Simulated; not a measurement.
BaO (CsCl type), relaxed with r2SCAN in a plane-wave code. Space group Pm-3m (No. 221), cubic; a = 3.319 Å in the conventional setting, 18.28 Å³ an atom. Around Ba lie 8 O at 2.87 Å; around O lie 8 Ba at 2.87 Å.

The axes x, y and z are those of this cell:
```xyz
2
Lattice="3.3189 0.0000 0.0000 0.0000 3.3189 0.0000 0.0000 0.0000 3.3189" Properties=species:S:1:pos:R:3 pbc="T T T"
Ba    0.0000    0.0000    0.0000
O     1.6595    1.6595    1.6595
```

Unstrained: With PBE the gap is 1.858 eV and direct, at Γ. With r2SCAN the gap is 2.275 eV and direct, at Γ. HSE06 gives a direct gap of 3.175 eV at Γ. Meshes: PBE 8×8×8, r2SCAN 8×8×8, HSE06 6×6×6. Strains are changes of length per length. After each strain the atoms were relaxed again with r2SCAN within the symmetry that the strain leaves, so tilts or polar shifts that break it weren't tested; points keep the names that they have in the unstrained zone. No spin polarisation and no zero-point or thermal motion; the cell was built from a prototype and may be hypothetical.

**Question.** Apply uniaxial +5.17 % along [111], other directions held. How far does the gap move, against the unstrained cell?

**Answer.** PBE: the gap goes from 1.858 to 1.895 eV (+0.037 eV); with r2SCAN the top three valence levels at Γ, degenerate before, become 2+1 from the top over 60 meV. r2SCAN: the gap goes from 2.275 to 2.300 eV (+0.025 eV). HSE06: the gap goes from 3.175 to 3.208 eV (+0.033 eV). The r2SCAN energy rises by 10.2 meV an atom.

**Question.** Apply uniaxial -2.97 % along z, other directions held. How far does the gap move, against the unstrained cell?

**Answer.** PBE: the gap goes from 1.858 to 1.732 eV (-0.126 eV); with r2SCAN the top three valence levels at Γ, degenerate before, become 1+2 from the top over 141 meV. r2SCAN: the gap goes from 2.275 to 2.157 eV (-0.118 eV). HSE06: the gap goes from 3.175 to 3.060 eV (-0.115 eV). The r2SCAN energy rises by 13.2 meV an atom.

**Question.** Apply isotropic +3.98 % on every length. How far does the gap move, against the unstrained cell?

**Answer.** PBE: the gap goes from 1.858 to 1.905 eV (+0.047 eV). r2SCAN: the gap goes from 2.275 to 2.294 eV (+0.019 eV). HSE06: the gap goes from 3.175 to 3.192 eV (+0.017 eV). The r2SCAN energy rises by 61.1 meV an atom.

The runs are scalar-relativistic, without spin-orbit coupling.

The meshes of the hybrids are coarse, so their gaps aren't converged to the digits shown.

The splittings at Γ are without spin-orbit coupling, which regroups them where it is of like size or larger.

Time and hardware: 15 timed runs behind this (inputs of 2 atoms) took 0.91 s to 2.5 min of wall time each (median 6.6 s), on 2 to 4 threads of Arm Neoverse N1 (where recorded). Among them: PBE single point (3 runs), 0.91 to 1.4 s each on 4 threads; r2SCAN single point (4 runs), 2.3 to 6.6 s each on 2 to 4 threads; PBE band structure, 4.6 s on 2 threads; PBE relaxation, 20 s on 2 threads; r2SCAN relaxation, 24 s on 2 threads; HSE06 single point (4 runs), 38 s to 2.5 min each on 2 to 4 threads. Launch command of the longest: `dft run input.yaml --threads 2 --pin off --max-ram 2211MiB --backend cpu --events-out ev --progress --plain --runs-dir out`. Each time covers all that its run computed. Some hosts were shared, and the program was a development build.
